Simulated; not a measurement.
Method: DFT PBE, scalar-relativistic, plane waves, PAW. All cells share a 420 eV cutoff and Γ-centred k meshes spaced at most about 0.3 Å⁻¹ (about 0.25 or finer for metals, 2π included). No spin polarisation in the final relaxations.

Temperature and zero-point effects are left out.

Two forms of LiAgC were relaxed alike.

1. Space group P6_3/mmc (No. 194), hexagonal, a = 3.841 Å, c = 5.657 Å. Li is surrounded by 6 Ag at 2.63 Å, 6 C at 2.63 Å and 2 Li at 2.83 Å; around Ag lie 3 C at 2.22 Å, 6 Li at 2.63 Å and 2 C at 2.83 Å; around C lie 3 Ag at 2.22 Å, 6 Li at 2.63 Å and 2 Ag at 2.83 Å.

2. Space group P4/nmm (No. 129), tetragonal, a = 4.044 Å, c = 5.336 Å. Around Li lie 1 Ag at 2.50 Å, 4 C at 2.55 Å and 5 Ag at 2.84–2.92 Å; around Ag lie 4 C at 2.23 Å, 1 Li at 2.50 Å and 5 Li at 2.84–2.92 Å; C is surrounded by 4 Ag at 2.23 Å, 4 Li at 2.55 Å and 4 C at 2.86 Å.

Question: Which form is favoured at zero pressure, and by what margin per atom?

Answer: Cell 1 is lower, by 105 meV/atom. Cell 1 has space group P6_3/mmc (No. 194), 12.0 Å³/atom and no gap on its mesh; cell 2 has space group P4/nmm (No. 129), 14.5 Å³/atom and no gap. Counting C atoms around Ag and Li (those within 1.25 times the shortest such distance or 1.15 times the sum of covalent radii; the shortest distance is added where it is long for a bond), cell 1 has Li 6 from 2.6 Å, Ag 3 and cell 2 has Li 4 from 2.5 Å, Ag 4. The denser one is the lower, and pressure would at first widen the difference. Even the lower one lies +1.04 eV/atom against the reference forms of the elements (uncorrected), so neither is stable at this level. Both come from invented guesses. A third cell relaxed alike, in P4/mmm, lies 70 meV/atom below the lower of the two.

Cells relaxed within their symmetry can be saddle points.

Time and hardware: 3 of the runs behind this (PBE cell relaxation; inputs of 3 to 6 atoms) took 49 s to 1.7 min of wall time each, on one thread of Arm Neoverse V1. Launch command: `dft run input.yaml --threads 1 --pin off --max-ram 2560MiB --backend cpu --events-out ev --progress --plain --runs-dir out`. The hosts were shared, and the program was a development build.
